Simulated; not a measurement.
Consider a crystal of Sn2Te in space group P-3m1 (No. 164), with Sn on 2d and 2c; Te on 2d. The guess for Sn2Te was proposed by analogy with related compounds.

Level of theory: DFT PBE, scalar-relativistic, plane waves, PAW. Cutoff 420 eV, Γ-centred mesh, Gaussian smearing, no spin polarisation.

Formation energies are uncorrected and refer to the elements' standard structures at the same level. The references include grey tin.

**Question.** Which cell and coordinates does it relax to?

**Answer.**

Space group P-3m1 (No. 164). a = 5.299 Å, b = 5.299 Å, c = 9.055 Å, α = 90.00°, β = 90.00°, γ = 120.00°
| atom | site | symmetry | x | y | z |
| --- | --- | --- | --- | --- | --- |
| Sn | 2d | 3m. | 0.6667 | 0.3333 | 0.5138 |
| Sn | 2c | 3m. | 0.0000 | 0.0000 | 0.1682 |
| Te | 2d | 3m. | 0.6667 | 0.3333 | 0.8342 |

Sn on its first site has 1 Te at 2.90 Å and 3 Sn at 3.07 Å; around Sn on its second site lie 1 Sn at 3.05 Å and 3 Te at 3.06 Å; Te is surrounded by 4 Sn at 2.90–3.06 Å. Another local minimum with the same sites may exist.

**Question.** Where does its energy lie, and is it a metal?

**Answer.** The energy over the elements is −0.02 eV/atom and the gap on the 6×6×4 mesh of the 6-atom cell is 0 eV (the bands overlap slightly). The formation energy is too near zero to say whether this cell lies below the elements.

The last run used Gaussian smearing of 0.10 eV. These runs have no spin–orbit coupling, which can matter for Te. The zero gap may come from the functional, which often closes small gaps, or the cell may be a true semimetal. The reference form of Te is held partly by dispersion forces, which this level lacks. Symmetry constrained the relaxation, so the result can be a saddle point. Another cell of the same search, in Cm, lies 124 meV/atom lower, so this cell isn't the stable form at this level.

Timing: 3 of the runs behind this (PBE cell relaxation; inputs of 6 to 9 atoms) took 48 s to 3.7 min of wall time each, on one thread of Intel Xeon 6975P-C (Granite Rapids). Launch command: `dft run input.yaml --threads 1 --pin off --max-ram 2560MiB --backend cpu --events-out ev --progress --plain --runs-dir out`. The hosts were shared, and the program was a development build.
